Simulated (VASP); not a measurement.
# ZnO in VASP: one cell, several levels of theory

ZnO (zincblende), under +0.5 % biaxial strain in x and y, z held is computed at one geometry. Runs: PBE, r2SCAN. The results are then set beside those of the unnamed code for the same cell. This is a trial cell built on a prototype, not taken from a measured structure, and it needn't be the compound's ground state.

The runs shown are made with VASP 6.6.1. PAW datasets, plane waves. The structure was generated, not taken from experiment, and needn't be the ground state; spin polarisation is off.

## (1) Starting point

The cell comes from an earlier relaxation with r2SCAN in another program, then strained, with the atoms relaxed again.

The symmetry is I-4m2 (No. 119, tetragonal); conventional cell a = 3.234 Å, c = 4.553 Å, 11.90 Å³ an atom. Zn has 4 O at 1.98 Å; O has 4 Zn at 1.98 Å.

As a file:

```cif
data_structure
_symmetry_space_group_name_H-M 'P 1'
_symmetry_Int_Tables_number 1
_cell_length_a 3.2266
_cell_length_b 3.2266
_cell_length_c 3.2338
_cell_angle_alpha 59.926
_cell_angle_beta 59.926
_cell_angle_gamma 60.148
_cell_volume 23.81
loop_
_atom_site_label
_atom_site_type_symbol
_atom_site_fract_x
_atom_site_fract_y
_atom_site_fract_z
_atom_site_occupancy
Zn1 Zn 0.00000 0.00000 0.00000 1
O1 O 0.25000 0.25000 0.25000 1
```

## (2) PBE

File INCAR:

```
ENCUT = 520.000000
SIGMA = 0.020000
EDIFF = 1.00e-07
GGA = PE
PREC = Accurate
IBRION = -1
ISIF = 2
ISMEAR = -1
NBANDS = 16
NELM = 120
NSW = 0
LASPH = .TRUE.
LCHARG = .FALSE.
LWAVE = .FALSE.
LREAL = .FALSE.
```

File KPOINTS:

```
KPOINTS created by Atomic Simulation Environment
0
Gamma
10 10 10
0 0 0
```

File KPOINTS_OPT:

```
special points
6
Reciprocal
0.0000000000 0.0000000000 0.0000000000 1
-0.5000000000 -0.5000000000 0.0000000000 1
-0.3750000000 -0.3750000000 0.2500000000 1
-0.3750000000 0.0000000000 0.3750000000 1
0.0000000000 0.0000000000 0.5000000000 1
-0.5000000000 -0.2500000000 0.2500000000 1
```

File POSCAR:

```
Zn O
 1.0000000000000000
     0.0000000000000000    2.2866375930000000    2.2763938208000001
     2.2866375930000000    0.0000000000000000    2.2763938208000001
     2.2866375930000000    2.2866375930000000    0.0000000000000000
 Zn  O
   1   1
Cartesian
  0.0000000000000000  0.0000000000000000  0.0000000000000000
  1.1433187965000000  1.1433187965000000  1.1381969104000000
```

Potentials: the recommended PBE PAW datasets, 18 valence electrons in the neutral cell.

Launch:

```sh
mpirun -np 1 vasp_std
```

## (3) r2SCAN at this geometry

File INCAR:

```
ENCUT = 520.000000
SIGMA = 0.010000
EDIFF = 1.00e-07
ALGO = Normal
METAGGA = R2SCAN
PREC = Accurate
IBRION = -1
ISIF = 2
ISMEAR = 0
NBANDS = 16
NELM = 120
NSW = 0
LASPH = .TRUE.
LCHARG = .TRUE.
LELF = .TRUE.
LWAVE = .FALSE.
LREAL = .FALSE.
```

KPOINTS is that of step 2.

KPOINTS_OPT is that of step 2.

POSCAR is that of step 2.

Q: Predict the outcome of this session. Wanted: for each run, gap; pressure; the unnamed code: gap; the unnamed code: pressure.

**Answer**, as computed:

```
 level  gap (eV)  pressure (GPa)  unnamed: gap (eV)  unnamed: pressure (GPa)
   PBE      0.66            5.74              0.68                    4.70
r2SCAN      1.11           -0.43              1.11                   -1.33
```

What this shows: The gap runs from 0.66 eV (PBE) to 1.11 eV (r2SCAN). At this one volume the pressure spans -0.4 GPa (r2SCAN) to 5.7 GPa (PBE): PBE wants the largest cell and r2SCAN the smallest. The two programs agree on the gap within 0.02 eV, far less than the spread between functionals. The two codes have different PAW datasets and cutoffs.

Wall-clock times with 2 atoms in the input: PBE single point, 12 s; r2SCAN single point, 46 s. They ran on one MPI rank of Intel Xeon 6975P-C. This isn't a like-for-like benchmark. The hosts were shared with other jobs.
